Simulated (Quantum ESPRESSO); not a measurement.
**CuO under changes of volume**

One of the cells (9.643 Å³/atom); the others are scaled copies at fixed shape and fractional positions:

```
Cu O
1.0
     2.83633    0.00000    0.00000
    -1.41816    2.45633    0.00000
     0.00000    0.00000    2.76811
Cu O
1 1
Direct
  0.00000 0.00000 0.00000
  0.66667 0.33333 0.50000
```

Measurements of this composition are mostly on another form, of space group No. 15.

```yaml
Program: Quantum ESPRESSO 7.5
Functional: PBE
Potentials_or_basis: SSSP 1.3 efficiency PBE
Cutoff: 748 eV
Density_cutoff: 5987 eV
k_mesh: 11 × 11 × 10
Occupations: fermi-dirac, width 0.05 eV
Spin: no spin polarisation
```

```tsv
volume (Å³/atom)	energy over the lowest point (meV/atom)	pressure (GPa)
9.064	18.53	11.1
9.257	?	?
9.450	1.44	2.6
9.643	0.00	-1.0
9.836	2.59	-4.1
10.028	8.78	-6.9
10.221	18.19	-9.4
```

Problem. What does the run at 9.257 Å³/atom give?

Solution. Energy over the lowest point 7.43 meV/atom; pressure 6.6 GPa.

Worked out: A Birch-Murnaghan fit of order 3 (a polynomial in V^(-2/3)) to the other rows has its minimum at 9.61 Å³/atom with B0 = V·E''(V) = 170 GPa and B' = 4.7 at fixed shape and positions, which overstates the stiffness. It gives 7.43 meV/atom at 9.257 Å³/atom, against the run's 7.43, and -dE/dV = 7.0 GPa, against 6.6.

Energies are extrapolated to zero smearing.

Caveats: an odd number of electrons without spin polarisation forces a metal; a magnetic or distorted state may lie lower; the run has no spin polarisation.

Run times: 7 timed runs behind this (PBE single point; inputs of 2 atoms) took 17 to 21 s of wall time each (median 20 s), on one thread of Intel Xeon at 2.7 GHz. Launch command: `OMP_NUM_THREADS=1 pw.x -in pw.in > pw.out`. The hosts were shared with other jobs, which can slow a run.
